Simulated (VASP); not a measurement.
The system is ZnAs.

```
Zn As
1.0
     1.67002   -2.39499    0.00000
     1.67002    2.39499    0.00000
     0.00000    0.00000    4.64923
Zn As
1 1
Direct
  0.50000 0.50000 0.50000
  0.00000 0.00000 0.00000
```

The cell was built by a generator and needn't be a form met in nature.

```yaml
Program: VASP 6.6.1
Task: relaxation of cell and atoms
Functional: PBE
Potentials_or_basis: VASP PAW PBE potentials, release 64 (Zn, As)
Cutoff: 600 eV
k_mesh: 10 × 10 × 6
Occupations: gaussian, width 0.05 eV
Spin: no spin polarisation
```

At the start: pressure -2.1 GPa; volume 18.60 Å³/atom.

**Question.** How do energy, volume and symmetry change on relaxing?

**Answer.** Over 23 steps the energy falls by 73.5 meV/atom and the volume is 18.22 Å³/atom (-2.0 %); space group Cmmm (No. 65, to 0.05 Å).

Step by step:
```csv
step,energy change (eV),largest force (eV/Å),pressure (GPa),volume (Å³)
1,0.0000,0.0000,-2.05,37.19
2,-0.0394,0.0000,0.32,35.91
3,-0.0076,0.0000,8.75,32.73
4,-0.0561,0.0000,2.86,34.80
5,-0.0750,0.0000,2.72,34.85
6,-0.0890,0.0000,2.76,34.90
7,-0.1189,0.0000,2.84,34.85
8,-0.0613,0.0000,4.68,34.15
9,-0.1227,0.0000,3.12,34.76
10,-0.1389,0.0000,-0.22,36.40
11,-0.1389,0.0000,-0.35,36.43
12,-0.1427,0.0000,-0.43,36.51
13,-0.1460,0.0000,-0.41,36.61
14,-0.1444,0.0000,-0.26,36.80
15,-0.1466,0.0000,-0.40,36.68
16,-0.1466,0.0000,-0.36,36.67
17,-0.1469,0.0000,0.18,36.36
18,-0.1469,0.0000,0.01,36.44
19,-0.1469,0.0000,0.04,36.44
20,-0.1468,0.0000,-0.21,36.55
21,-0.1469,0.0000,-0.05,36.46
22,-0.1469,0.0000,-0.03,36.45
23,-0.1469,0.0000,-0.02,36.44
```

Final structure:
```
CELL_PARAMETERS angstrom
1.89129 -2.51471 0.00000
1.89129 2.51471 0.00000
0.00000 0.00000 3.83128
ATOMIC_POSITIONS crystal
Zn 0.50000 0.50000 0.50000
As 0.00000 0.00000 0.00000
```

Time and hardware: the PBE cell relaxation behind this (2 atoms in its input) took 15 min on one MPI rank of AMD EPYC 7R43 (Zen 3). Command: `mpirun -np 1 vasp_std > vasp.out`. The host was shared with other jobs.
